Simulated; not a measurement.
Computed with DFT PBE, scalar-relativistic, plane waves, PAW. All cells share a 420 eV cutoff and Γ-centred k meshes spaced about 0.3 Å⁻¹ or finer (0.25 for metals, 2π included). No spin polarisation in the final relaxations.

These are static total energies at zero pressure. All come from trial cells, and lower structures may exist.

Question: These unrelaxed guesses for Te4W are each relaxed within their symmetry. Order them by the energy at which they end, lowest first.
A.

```
Te W
1.0
     4.30237   -4.57679    0.00000
     4.30237    4.57679    0.00000
     0.00000    0.00000    3.82808
Te W
4 1
Direct
  0.27967 0.27967 0.00000
  0.18155 0.81845 0.50000
  0.81845 0.18155 0.50000
  0.72033 0.72033 0.00000
  0.00000 0.00000 0.00000
```

B.

```
Te W
1.0
     6.54000    0.00000    0.00000
     0.00000    6.54000    0.00000
     0.00000    0.00000    6.92000
Te W
8 2
Direct
  0.85700 0.32800 0.50000
  0.14300 0.32800 0.00000
  0.32800 0.85700 0.00000
  0.14300 0.67200 0.50000
  0.32800 0.14300 0.50000
  0.67200 0.85700 0.50000
  0.67200 0.14300 0.00000
  0.85700 0.67200 0.00000
  0.00000 0.00000 0.75000
  0.00000 0.00000 0.25000
```

C.

```
Te W
1.0
    -2.70541    4.13165    4.28261
     2.70541   -4.13165    4.28261
     2.70541    4.13165   -4.28261
Te W
4 1
Direct
  0.21299 0.71299 0.50000
  0.78701 0.28701 0.50000
  0.25838 0.50000 0.75838
  0.74162 0.50000 0.24162
  0.50000 0.50000 0.00000
```

Answer: B (ends in P4/mcc, 0 meV/atom), C (ends in Immm, 122 meV/atom), A (ends in Cmmm, 141 meV/atom). Even the lowest end lies +0.08 eV/atom against the elements.

No dispersion correction is applied, so the spacing and binding between layers, chains or molecules are poorly described (Cmmm), and this can change margins and order among such cells. Spin–orbit coupling, which can matter for Te and W, is left out. The P4/mcc cell has imaginary phonons, to 182i cm⁻¹ on its k mesh, which in a cell without a gap can be an artefact. Without a clear test, and held by symmetry: Immm and Cmmm. Some structure types and database cells were kept out of the candidates from the start, so a known form may be missing.

Time and hardware: 6 of the runs behind this (PBE cell relaxation; inputs of 5 to 10 atoms) took 51 s to 25 min of wall time each (median 3.2 min), on one thread of Intel Xeon at 2.7 GHz. Launch command: `dft run input.yaml --threads 1 --pin off --max-ram 2560MiB --backend cpu --events-out ev --progress --plain --runs-dir out`. The hosts were shared, so the times are rough. The program was a development build.
